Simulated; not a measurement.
# Cd3SeS2: competing structures

Computed with an electronic-structure code, DFT PBE, scalar-relativistic, plane waves, PAW. All cells share a 420 eV cutoff and Γ-centred k meshes spaced at most about 0.3 Å⁻¹ (2π included). No spin polarisation.

Energies over the elements count from the elements' standard structures at the same level, with no fitted energy shifts.

All energies are static (0 K, no zero-point motion). The comparison covers the computed candidates alone. Kohn–Sham gaps at this level usually fall short of measured ones. The reference forms of S and Se are held partly by dispersion forces, which this level lacks.

Invented guesses were relaxed alike, and ends that match in structure were merged. ΔE counts from the first row. Coordination counts S or Se atoms around Cd (for each partner element, those within 1.25 times its shortest distance or 1.15 times the sum of covalent radii, where it is the nearest in units of that sum or under 1.3). The ends were matched against large subsets of the Crystallography Open Database and the Materials Project, so a missing match doesn't prove that a structure is unreported.

```
#                           reached from  type and space group  atoms  Å³/atom  coordination  ΔE (meV/atom)  gap on mesh (eV)  in databases
1     Se and S ordered on wurtzite sites      P6_3mc (No. 186)     12     27.2          Cd 4              0              0.73      no match
2     Se and S ordered on wurtzite sites        P3m1 (No. 156)     12     27.2          Cd 4              0              0.71      no match
3  Se and S ordered on zinc blende sites        P3m1 (No. 156)      6     27.2          Cd 4              1              0.66      no match
```

The first two are tied within the noise. The first: Space group P6_3mc (No. 186), hexagonal, a = 4.257 Å, c = 20.823 Å. Around Cd on its first site lie 4 S at 2.57–2.59 Å; Cd on its second site has 1 S at 2.57 Å and 3 Se at 2.65 Å; Cd on its third site is surrounded by 3 S at 2.58 Å and 1 Se at 2.69 Å; around Se lie 4 Cd at 2.65–2.69 Å; S on its first site has 4 Cd at 2.57–2.58 Å; 1 more site not described. Its energy over the elements is −0.643 eV/atom. It lies below the elements, which doesn't yet make it stable against other compounds or structures. An observed structure of this formula, if there is one, may be missing.

Space group P6_3mc (No. 186). a = 4.257 Å, b = 4.257 Å, c = 20.823 Å, α = 90.00°, β = 90.00°, γ = 120.00°
```
atom  site  symmetry       x       y       z
  Cd    2b       3m.  0.6667  0.3333  0.9998
  Cd    2b       3m.  0.6667  0.3333  0.3380
  Cd    2b       3m.  0.6667  0.3333  0.6618
  Se    2b       3m.  0.6667  0.3333  0.7908
   S    2b       3m.  0.6667  0.3333  0.1234
   S    2b       3m.  0.6667  0.3333  0.4613
```

The second: Space group P3m1 (No. 156), trigonal, a = 4.257 Å, c = 20.824 Å. Cd on its first site is surrounded by 1 S at 2.57 Å and 3 Se at 2.65 Å; Cd on its second site has 4 S at 2.57–2.58 Å; around Se on its first site lie 4 Cd at 2.65–2.69 Å; around S on its first site lie 4 Cd at 2.57–2.59 Å; 8 more sites not described. Counting S or Se atoms around Cd, the first and the second both have Cd 4. Shaken at random and relaxed again, row 1 came back. Cells without such a test can be saddle points.
